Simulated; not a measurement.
The numbers come from plane-wave PAW DFT: r2SCAN, no spin polarisation, 500 eV, 3×3×2 (shifted by 0, 0, 0.5 steps) k points, fermi-dirac occupations (width 0.1 eV). Nothing was relaxed.

Computed maps in the lattice plane spanned by a (left to right, 6.37 Å, 19 points from zero) and c (bottom to top, 9.87 Å, 26 points from zero), 87° apart, at height 0.236 along b. The fields are smooth PAW ones with compensation charges, not the true ones near nuclei.

Valence density. Digits on a logarithmic scale: 0 up to 0.03 e/Å³, each further digit a factor of 1.6, 9 from 1.3 e/Å³ up:
```
8999742000257999876
9999853100258967987
8999764200258988987
5677653100146899875
3344442000024667643
1122210000012344322
2211000000223332222
5542100012455654344
8765200024679986567
9996410024699998789
7797520014689998789
9997420002468996689
9986310002456655568
6654200013466654345
3321000024678764222
0000000024688875200
0000000024688864200
0000000013567653100
2333200001344432001
4565420000011110012
6777642000000000014
6888642000000000024
6787642000000000024
5666531000000111123
4565431000013444433
6786531000135777655
```

ELF. Ten even steps from '0' (0.00) to '9' (0.93):
```
1001333000479998883
1010357300489844884
2001479600379865884
1234799700168999884
1135899300026899862
0001352000000244310
1100000001321000000
7873000037743211236
9998500079742112478
8999720068630001488
3589730036430001587
6799730001222112588
9998610000122111379
9987400013577641037
6763000047888874002
0000000168999987200
0000000158999997400
0011000037899987200
4666520004788873001
8888862000245420005
8999985000000000037
8999986200000000047
8888875200000000015
5788753000002331002
2233320000046887411
1112110000268999852
```

**Question.** The cell is GaHCl₂. Which atoms lie within 0.2 Å of this plane, and where (fractions of a and c)?

**Answer.** Ga at (0.68, 0.60), Ga at (0.09, 0.93), Cl at (0.03, 0.57), Cl at (0.76, 0.91). The whole cell:
```
Ga Cl H
1.0
     6.36996    0.12204    0.04901
     3.06760   -6.25753   -0.00307
     0.54572   -0.03371   -9.85807
Ga Cl H
4 8 4
Direct
  0.35582 0.71218 0.44792
  0.92124 0.73536 0.06370
  0.68252 0.23591 0.59648
  0.08640 0.25233 0.92636
  0.96920 0.79047 0.41006
  0.23911 0.78036 0.08189
  0.03427 0.21198 0.56749
  0.76338 0.22295 0.91072
  0.43796 0.62975 0.64262
  0.91178 0.63354 0.85408
  0.58181 0.35185 0.37118
  0.05136 0.35977 0.15271
  0.40458 0.89616 0.37180
  0.69600 0.89469 0.11455
  0.60552 0.11112 0.62602
  0.28681 0.11381 0.86194
```

Origin: a known structure type with other elements, at an estimated volume, so it need not be a known compound. Caveats: atoms or cell far from equilibrium.

Time and hardware: the run behind this (16 atoms in its input) took 3.7 min on one thread (processor not recorded). The program was a development build.
